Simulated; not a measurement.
Method: DFT PBE, scalar-relativistic, plane waves, PAW. All cells share a 420 eV cutoff and Γ-centred k meshes spaced at most about 0.3 Å⁻¹ (2π included). No spin polarisation in the final relaxations.

Temperature and zero-point effects are left out.

Two forms of ScAl5N6 were relaxed alike.

A.

```yaml
crystal:
  lattice:
    - [2.93715, 0.00000, 0.00000]
    - [-1.46857, 2.54364, 0.00000]
    - [0.00000, 0.00000, 14.37813]
  atoms:
    - { symbol: Sc, position: [0.00000, 0.00000, 0.00000] }
    - { symbol: Al, position: [0.33333, 0.66667, 0.82626] }
    - { symbol: Al, position: [0.66667, 0.33333, 0.66299] }
    - { symbol: Al, position: [0.00000, 0.00000, 0.50000] }
    - { symbol: Al, position: [0.33333, 0.66667, 0.33701] }
    - { symbol: Al, position: [0.66667, 0.33333, 0.17374] }
    - { symbol: N, position: [0.66667, 0.33333, 0.90555] }
    - { symbol: N, position: [0.00000, 0.00000, 0.74439] }
    - { symbol: N, position: [0.33333, 0.66667, 0.58148] }
    - { symbol: N, position: [0.66667, 0.33333, 0.41852] }
    - { symbol: N, position: [0.00000, 0.00000, 0.25561] }
    - { symbol: N, position: [0.33333, 0.66667, 0.09445] }
```

B.

```yaml
crystal:
  lattice:
    - [2.09820, -6.17270, 0.00000]
    - [2.09820, 6.17270, 0.00000]
    - [0.00000, 0.00000, 4.19181]
  atoms:
    - { symbol: Sc, position: [0.00000, 0.00000, 0.00000] }
    - { symbol: Al, position: [0.66725, 0.33275, 0.00000] }
    - { symbol: Al, position: [0.16918, 0.83082, 0.50000] }
    - { symbol: Al, position: [0.33275, 0.66725, 0.00000] }
    - { symbol: Al, position: [0.50000, 0.50000, 0.50000] }
    - { symbol: Al, position: [0.83082, 0.16918, 0.50000] }
    - { symbol: N, position: [0.33437, 0.66563, 0.50000] }
    - { symbol: N, position: [0.82562, 0.17438, 0.00000] }
    - { symbol: N, position: [0.00000, 0.00000, 0.50000] }
    - { symbol: N, position: [0.17438, 0.82562, 0.00000] }
    - { symbol: N, position: [0.50000, 0.50000, 0.00000] }
    - { symbol: N, position: [0.66563, 0.33437, 0.50000] }
```

Question: Which arrangement of the elements on these sites is preferred, and by what margin?

Answer: A is lower, by 41 meV/atom. The two share one framework of sites and differ in which element sits where. A has Sc and Al ordered on rock salt sites, space group P-3m1 (No. 164), 9.0 Å³/atom and a gap of 1.19 eV on its mesh; B has Sc and Al ordered on rock salt sites, space group Cmmm (No. 65), 9.0 Å³/atom and a gap of 2.17 eV. Counting N atoms around Al and Sc (those within 1.25 times the shortest such distance or 1.15 times the sum of covalent radii), A and B both have Sc 6, Al 6. Both come from invented guesses.

Kohn–Sham gaps at this level usually fall short of measured ones. Cells relaxed within their symmetry can be saddle points.

Timing: of two of the runs behind this (PBE cell relaxation; inputs of 12 atoms), the shorter took 82 s of wall time and the longer 2 min, on one thread of Intel Xeon at 2.5 GHz (Skylake/Cascade Lake). Launch command: `dft run input.yaml --threads 1 --pin off --max-ram 2560MiB --backend cpu --events-out ev --progress --plain --runs-dir out`. The hosts were shared with other jobs. The program was a development build.
